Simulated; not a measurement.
All numbers below come from DFT PBE, scalar-relativistic, plane waves, PAW. Several structures of Zr2Pb3C3 from a search were relaxed, and the powder pattern of one of them was computed from 10° to 70° in 2θ (λ = 1.5406 Å).

Cu Kα1 powder pattern (kinematic, no thermal factors).
2θ (°) (relative intensity): 13.60 (66), 22.55 (19), 26.43 (5), 27.39 (61), 32.92 (38), 35.77 (100), 36.51 (13), 43.34 (3), 46.05 (11), 47.84 (13), 48.24 (8), 48.42 (29), 50.54 (6), 54.05 (12), 54.41 (17), 56.01 (2), 56.53 (8), 60.14 (8), 61.64 (21), 62.13 (3), 69.04 (19)

Question: Which structure gives it?
1. Space group P1 (No. 1), triclinic, a = 5.465 Å, b = 5.732 Å, c = 6.158 Å, α = 82.4°, β = 65.5°, γ = 83.5°. Zr on its first site has 1 C at 2.15 Å, 1 C at 2.29 Å, 1 C at 2.95 Å, 6 Pb at 3.17–3.42 Å, 1 Zr at 3.22 Å, 1 C at 3.41 Å, 1 Zr at 3.50 Å and 1 Pb at 3.79 Å; Pb on its first site has 4 C at 2.70–2.88 Å, 4 Zr at 3.22–3.29 Å, 2 Pb at 3.28–3.35 Å, 2 C at 3.53–3.58 Å and 2 Pb at 3.56 Å; C on its first site is surrounded by 1 C at 1.32 Å, 2 Zr at 2.15–2.23 Å, 1 C at 2.64 Å, 1 Pb at 2.70 Å, 1 C at 3.00 Å, 1 Pb at 3.29 Å and 3 Pb at 3.49–3.61 Å; 5 more sites not described.
2. Space group P6/mmm (No. 191), hexagonal, a = 7.513 Å, c = 3.939 Å. Around Zr lie 6 Pb at 2.93 Å; Pb is surrounded by 4 Zr at 2.93 Å; C on a site of symmetry 6/mmm has 2 C at 1.31 Å; 1 more site not described.
3. Space group P4/mmm (No. 123), tetragonal, a = 5.425 Å, c = 5.969 Å. Around Zr lie 2 C at 2.71 Å, 2 Pb at 2.71 Å, 2 Pb at 2.98 Å and 4 C at 3.03 Å; around Pb on a site of symmetry mmm lie 2 Zr at 2.98 Å and 4 C at 3.17 Å; around C on a site of symmetry 4mm lie 1 C at 1.35 Å, 1 C at 2.69 Å, 4 Zr at 3.03 Å and 4 Pb at 3.17 Å; 2 more sites not described.

Answer: 2. Its strongest line, at 2θ = 35.77°, has d = λ/(2 sin θ) = 2.508 Å and is the (2 0 1) reflection of the conventional P6/mmm cell with a = 7.513 Å, c = 3.939 Å. The others have their strongest lines at 32.8° (P1); 33.0° (P4/mmm). In energy it lies 278 meV/atom above the lowest of those shown.

These are computed cells and needn't be stable.

Run times: 3 of the runs behind this (PBE cell relaxation; inputs of 8 atoms) needed 82 s to 5.9 min of wall time each, on one thread of Intel Xeon Platinum 8488C (Sapphire Rapids). Launch command: `dft run input.yaml --threads 1 --pin off --max-ram 2560MiB --backend cpu --events-out ev --progress --plain --runs-dir out`. The hosts were shared, and the program was a development build.
